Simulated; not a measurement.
The calculation used DFT PBE, scalar-relativistic, plane waves, PAW. All cells share a 420 eV cutoff and Γ-centred k meshes spaced at most about 0.3 Å⁻¹ (about 0.25 or finer for metals, 2π included). No spin polarisation.

Temperature and zero-point effects are left out.

Two forms of Ti2W3 were relaxed alike.

A.

Space group I4/mmm (No. 139). a = 3.183 Å, b = 3.183 Å, c = 16.129 Å, α = 90.00°, β = 90.00°, γ = 90.00°
| atom | site | symmetry | x | y | z |
| --- | --- | --- | --- | --- | --- |
| Ti | 4e | 4mm | 0.0000 | 0.0000 | 0.1938 |
| W | 2a | 4/mmm | 0.0000 | 0.0000 | 0.0000 |
| W | 4e | 4mm | 0.5000 | 0.5000 | 0.0986 |

B.

Space group Fmmm (No. 69). a = 3.177 Å, b = 4.537 Å, c = 22.448 Å, α = 90.00°, β = 90.00°, γ = 90.00°
```
atom  site  symmetry       x       y       z
  Ti    8i       mm2  0.5000  0.0000  0.4002
   W    8i       mm2  0.5000  0.0000  0.2008
   W    4b       mmm  0.5000  0.0000  0.0000
```

Task: Which would you expect to be lower, and how large is the difference?

Result: B is lower, by 21 meV/atom. A has Ti and W ordered on bcc sites, space group I4/mmm (No. 139), 16.3 Å³/atom and no gap on its mesh; B has Ti and W ordered on bcc sites, space group Fmmm (No. 69), 16.2 Å³/atom and no gap. Counting all near atoms (those within 1.25 times the shortest distance at each site; a plus sign parts nearer from farther groups), A has Ti 14, W 8+6 and B has Ti 8+6, W 8+6. Both come from invented guesses. Shaken at random and relaxed again, A came back. Shaken at random and relaxed again, B came back. The lowest form computed isn't among them: it has Ti and W ordered on bcc sites, space group R-3m (No. 166), 16.1 Å³/atom and lies 38 meV/atom below the best shown.

For metals, differences of a few meV/atom aren't resolved. Spin–orbit coupling, which can matter for W, is left out. Some structure types and database cells were kept out of the candidates from the start, so a known form may be missing.
